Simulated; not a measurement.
# BP (F-43m): how far a G0W0 gap depends on its settings

Aim: test how the G0W0 gap of BP in the zincblende structure moves with the number of bands, the screening cutoff and the other choices.

Program: an electronic-structure code. G0W0, plane waves. Calculated at 0 K for a non-magnetic cell.

2 further runs of the same task are left out: 2 that didn't finish.

## 1. Starting point

The cell was relaxed beforehand with r2SCAN.

Space group F-43m (No. 216), cubic; a = 4.537 Å in the conventional setting, 11.67 Å³ an atom. B has 4 P at 1.96 Å; P has 4 B at 1.96 Å.

As a file:

Space group F-43m (No. 216). a = 4.537 Å, b = 4.537 Å, c = 4.537 Å, α = 90.00°, β = 90.00°, γ = 90.00°
| atom | site | symmetry | x | y | z |
| --- | --- | --- | --- | --- | --- |
| B | 4a | -43m | 0.0000 | 0.0000 | 0.0000 |
| P | 4d | -43m | 0.2500 | 0.2500 | 0.7500 |

## 2. From PBE, 15 empty bands, 60 eV

input.yaml reads:

```yaml
crystal:
  lattice:
    - [0.0, 2.2683156724, 2.2683156724]
    - [2.2683156724, 0.0, 2.2683156724]
    - [2.2683156724, 2.2683156724, 0.0]
  atoms:
    - { symbol: B, position: [0.0, 0.0, 0.0] }
    - { symbol: P, position: [0.25, 0.25, 0.25] }
kpoints:
  mp_grid: { grid: [4, 4, 4] }
hamiltonian:
  xc: pbe
scf:
  occupations: { method: fixed }
gw:
  n_empty_bands: 15
  ecut_chi: 60
  qp_bands: [v1, c1]
  qp_kpoints: band_edges
  screening: { model: contour_deformation }
```

The run is started by

```sh
$ dft run input.yaml --threads 4 --pin off --max-ram 3686MiB --backend cpu --events-out ev --progress --plain --runs-dir out
```

Log:

```text
Warning: RAYON_NUM_THREADS=4 ignored (pool sized by the plan → 4); use --threads N
Engine: dft, aarch64-unknown-linux-gnu
Pseudopotentials: kind: paw
Pseudopotential: B, paw, valence charge 3, recommended cutoff 420 eV (normal), B.paw
Pseudopotential: P, paw, valence charge 5, recommended cutoff 420 eV (normal), P.paw
Functional definition: PBE
  parameter kappa = 0.804
  parameter beta = 0.06672455060314922
  exchange = pbe_x(kappa = kappa, mu = beta*pi^2/3)
  correlation = pbe_c(beta = beta)
Crystal: 2 atoms, lattice volume = 23.342 Å³
Basis set: ecut = 420 eV, 459 PW (Γ)
Bands: 8, of which v1, the nominal top of the filled ones, is band 4 counted from 1 (3 counted from 0)
Symmetry: 24 space group operations
Space group: F-43m (ITA 216), of the structure as read, at distance tolerance 2.9e-5 Å
k-points: 8 of 64 (time reversal used)
Non-local potential: B, projectors of the file, l = 0: 2, l = 1: 2, l = 2: 1
Non-local potential: P, projectors of the file, l = 0: 2, l = 1: 2, l = 2: 2
PAW form: soft (Blöchl's): semilocal exchange-correlation on the pseudo side does not see the compensation charge
PAW one-centre angular grid: B, 110 points (default); XC on 64 Gauss nodes
PAW one-centre angular grid: P, 110 points (default); XC on 64 Gauss nodes
Initial density: superposition of atomic densities (neutral atoms: chi_scale 0, normalization atom), corrected by the library's trained network
Initial wavefunctions: pseudopotential atomic-orbital guess
Functional: x = pbe(κ = 0.804, μ = 0.2195149727645171), c = pbe(β = 0.06672455060314922)
SCF iter   1: F=—  HF=-912.275146 eV  |F-HF|=—  |Δ(HF+E_count)|=         —  Δρ=2.00e-3  dr2=1.05e-3  ethr=1.77e-3  ⟨swp⟩=4.9  Hψ=464  notcnv=0  defer=14
preconditioner: auto → none  [insulator: Δε(μ)=1.330 eV  Ē_g=12.721 eV  n_scr=0 (ndim 8)  ℏωp=21.7 eV  f_vac=0.000  ε∞_Penn≈3.9]
SCF iter   2: F=—  HF=-912.275026 eV  |F-HF|=—  |Δ(HF+E_count)|=   1.20e-4  Δρ=1.02e-3  dr2=2.52e-4  ethr=1.31e-5  ⟨swp⟩=2.4  Hψ=181  notcnv=0  defer=13
SCF iter   3: F=—  HF=-912.275039 eV  |F-HF|=—  |Δ(HF+E_count)|=   1.26e-5  Δρ=6.28e-4  dr2=1.20e-4  ethr=3.15e-6  ⟨swp⟩=2.0  Hψ=109  notcnv=0  defer=13
SCF iter   4: F=—  HF=-912.275003 eV  |F-HF|=—  |Δ(HF+E_count)|=   3.61e-5  Δρ=1.54e-4  dr2=5.94e-6  ethr=1.50e-6  ⟨swp⟩=2.0  Hψ=91  notcnv=0  defer=12
SCF iter   5: F=—  HF=-912.275002 eV  |F-HF|=—  |Δ(HF+E_count)|=   3.66e-7  Δρ=6.17e-5  dr2=1.15e-6  ethr=7.43e-8  ⟨swp⟩=2.1  Hψ=93  notcnv=0  defer=10
SCF iter   6: F=—  HF=-912.275002 eV  |F-HF|=—  |Δ(HF+E_count)|=   3.01e-7  Δρ=2.28e-5  dr2=1.56e-7  ethr=1.44e-8  ⟨swp⟩=1.8  Hψ=81  notcnv=0  defer=10
SCF iter   7: F=-912.275002 eV  HF=-912.275002 eV  |F-HF|=5.93e-9  |Δ(HF+E_count)|=   4.56e-8  Δρ=5.25e-6  dr2=8.18e-9  ethr=1.25e-9  ⟨swp⟩=6.2  Hψ=300  notcnv=0
SCF 1 converged in 7 iterations: F = -912.275002 eV  dr2 = 8.18e-9
NSCF: frozen V_eff on 8 k-points
G₀W₀ screening: q 1/8
G₀W₀ screening: q 2/8 (q-point 5)
G₀W₀ screening: q 3/8 (q-point 6)
G₀W₀ screening: q 4/8 (q-point 2)
G₀W₀ screening: q 5/8 (q-point 4)
G₀W₀ screening: q 6/8 (q-point 8)
G₀W₀ screening: q 7/8 (q-point 3)
G₀W₀ screening: q 8/8 (q-point 7)
G₀W₀ self-energy: k 1/5
G₀W₀ self-energy: k 2/5
G₀W₀ self-energy: k 3/5
G₀W₀ self-energy: k 4/5
G₀W₀ self-energy: k 5/5
NSCF: frozen V_eff on 1 k-points
SCF converged after 7 iterations
Free energy (F): -912.275002 eV
Harris-Foulkes:  -912.275002 eV  (|F-HF|=5.93e-9)
Internal energy: -912.275002 eV  (E = F + TS)
E sigma→0 (E₀):  -912.275002 eV
Fermi energy:    9.317566 eV
--- Per-component energies (eV) ---
  E_band       = 22.672288
  E_kinetic    = 122.502036
  E_local      = -68.410826  (includes V_loc(G=0)·N_el)
  E_nonlocal   = 44.855197
  E_hartree    = 17.307462
  E_xc         = -94.975148
  E_vxc        = -100.673280  (∫ρ·V_xc dr)
  E_paw        = -647.976076  (= ΣΔE_a)
  E_vpaw       = -10.215623  (= ΣTr[D̂ρ^β])
  E_aug_tail   = 0.000000  (compensation charges beyond the density's cutoff)
  E_ewald      = -285.577648
  E_smearing   = -0.000000  (= −TS)
  E_closure    = 0.000000  (closes the sum)
  Σ components = -912.275002   (vs F -912.275002, Δ=0.00e0)
--- Band table (eV; the first three rows and the last of 8) ---
  k-point 0: bands = ["-6.1613", "9.3176", "9.3176", "9.3176", "12.7051", "12.7051", "12.7051", "16.7043"]
  k-point 1: bands = ["-5.0549", "4.4619", "8.1972", "8.1972", "13.3108", "14.0643", "14.0643", "18.9303"]
  k-point 2: bands = ["-2.8315", "0.2649", "7.5553", "7.5553", "13.0911", "14.0068", "14.0068", "19.4291"]
  k-point 7: bands = ["-1.0242", "1.2508", "3.6244", "3.8320", "14.6306", "16.0608", "16.5518", "16.7489"]
--- G₀W₀: contour deformation, 6 samples at zero and on the imaginary axis and 1 off it, 64 q-points, 15 empty bands' worth ---
  eigenvalues of the whole cell's RPA ε∞ on this k-mesh (on a slab, of 1 + 4πα/V) = 13.2259, 13.2259, 13.2259; static W/v taken at q = 0 is 0.075609
  bands read: the sum over 19 bands ends inside a degenerate multiplet in 3 slots, whose members it reads at an even weight; the widest, k=0: bands 19 to 21 (counted from 1) at 1/3 each
  gw.qp_kpoints: band_edges: 5 of 8 stored k-points solved, in 1 pass; an edge of the gap read off the rows below is read off those points alone
    valence top: of the k-points left out ik 5 came nearest to being solved in a further pass, in band 4 (counted from 1, as in the quasiparticle table): it holds the edge there only if its correction is more favourable than any solved in that band by at least 1.941 eV; those differ by 0.360 eV
    conduction bottom: of the k-points left out ik 4 came nearest to being solved in a further pass, in band 5 (counted from 1, as in the quasiparticle table): it holds the edge there only if its correction is more favourable than any solved in that band by at least 1.200 eV; those differ by 0.358 eV
    ik  band        ε_KS         Σx   Σc(E_QP)       V_xc       Z   E_QP_lin       E_QP  E_QP is
     0     4      9.3176   -16.7423     2.2260   -14.8120  0.7970     9.6128     9.6133  root
     0     5     12.7051    -8.4579    -4.0607   -13.5811  0.7958    13.7778    13.7676  root
     1     4      8.1972   -16.8601     2.4757   -14.5819  0.7911     8.3944     8.3948  root
     1     5     13.3108    -8.6890    -4.3008   -14.0090  0.7940    14.3431    14.3299  root
     2     4      7.5553   -17.2280     2.7738   -14.5825  0.7862     7.6835     7.6837  root
     2     5     13.0911    -8.8475    -4.3484   -14.1848  0.7931    14.0904    14.0799  root
     3     4      6.5761   -16.9402     2.9322   -14.0579  0.7793     6.6260     6.6260  root
     3     5     11.1171    -7.7929    -3.8041   -12.4399  0.8048    11.9656    11.9600  root
     6     4      5.1910   -17.4349     3.4951   -13.8752  0.7641     5.1264     5.1265  root
     6     5     10.6312    -7.1003    -3.8346   -11.6393  0.8072    11.3391    11.3355  root
```

It took 1.1 s on 4 threads of Arm Neoverse N1, shared host; peak memory 0.25 GiB.

With 15 empty bands and 60 eV for the screening, the 4×4×4 mesh shows 1.31 eV for PBE and 1.72 eV for the quasiparticles (+0.41 eV). The renormalisation factors Z of the two edge bands lie between 0.76 and 0.81.

(Continued in part 2 of 2.)
